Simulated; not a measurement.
## How the functional changes ThAs (PtS-type start)

The compound was started in one structure type and brought to zero pressure at each level (plane-wave PAW code unnamed, Gaussian smearing of 0.05 eV, scalar-relativistic unless SOC, spin–orbit coupling, is named).

The start came from a table of structure types; no claim is made that the compound takes it.

The cell at LDA (neighbours within 15 % of each site's shortest distance, so a longer bond may be listed from one end only): It takes space group P4_2/mmc (No. 131, tetragonal). Conventional cell: a = 4.176 Å, b = 4.176 Å, c = 7.669 Å, α = 90.00°, β = 90.00°, γ = 90.00°. Th (site symmetry mmm) is surrounded by 4 As at 2.83 Å. As (site symmetry -4m2) is surrounded by 4 Th at 2.83 Å.

```csv
level,cutoff (eV),k-mesh,final group,a (Å),c (Å),V (Å³/atom),gap (eV),B0 (GPa),E_f (eV/atom)
LDA*,420,8×8×4,P4_2/mmc,4.176,7.669,33.44,metal,54,-0.40
PBEsol,420,8×8×4,P4_2/mmc,4.232,7.631,34.16,metal,51,-0.41
```

Problem. What does PBE (420 eV, 8×8×6 mesh) give?

Solution. final group P4_2/mmc, a (Å) 4.308, c (Å) 7.674, V (Å³/atom) 35.61, gap (eV) metal, B0 (GPa) 52, E_f (eV/atom) -0.51 (‡).

Volumes against PBE: LDA −6.1 %, PBEsol −4.1 %. LDA < PBEsol < PBE is the usual order of volumes: a stronger gradient correction lowers the energy of inhomogeneous, expanded densities and so lengthens the bonds (here 2.1 % in length from LDA to PBE, a third of the change in volume). The formation energy spans 0.11 eV/atom over the functionals (PBE lowest, PBEsol and LDA highest); the spread holds the functional's effect on the elements as well as on the compound. The ratio c/a spreads from 1.78 to 1.84; in a metal it also hangs on mesh and smearing, so it is less sure than the volume.

* A small displacement or strain of this cell lowered its energy, so it isn't a true minimum. ‡ The elastic check found it unstable, so the cell may be held only by its symmetry; for metals the mesh of that check is too coarse to be sure. No mark: no distortion tried lowers the energy by 0.5 meV/atom or more (2 in metals), or none was tried. Spin–orbit coupling is left out, which matters for the heaviest elements here. The PAW datasets are PBE ones. E_f is the formation energy from the elements run alike, at 0 K, without zero-point energy or dispersion between the molecules, chains or layers of the solid elements; it is good to about 0.01 eV/atom as a calculation.

All runs used the PAW datasets of the set soft_2.

Wall times with 4 atoms in the input, where recorded: PBE fixed-volume relaxation (7 runs), 11 to 15 s each on 2 threads; PBEsol fixed-volume relaxation (4 runs), 13 to 17 s each on 4 threads; PBEsol single point, 19 s on 4 threads; LDA fixed-volume relaxation (4 runs), 21 to 29 s each on 4 threads; PBE single point, 27 s on 2 threads; LDA single point, 30 s on 4 threads. They ran on AMD EPYC 9R45 (Zen 5) or Arm Neoverse N1 (where recorded). Launch command of the longest: `dft run input.yaml --threads 4 --pin off --max-ram 4096MiB --backend cpu --events-out ev --progress --plain --runs-dir out`. Each time covers all that its run computed. Some hosts were shared, and the program was a development build.
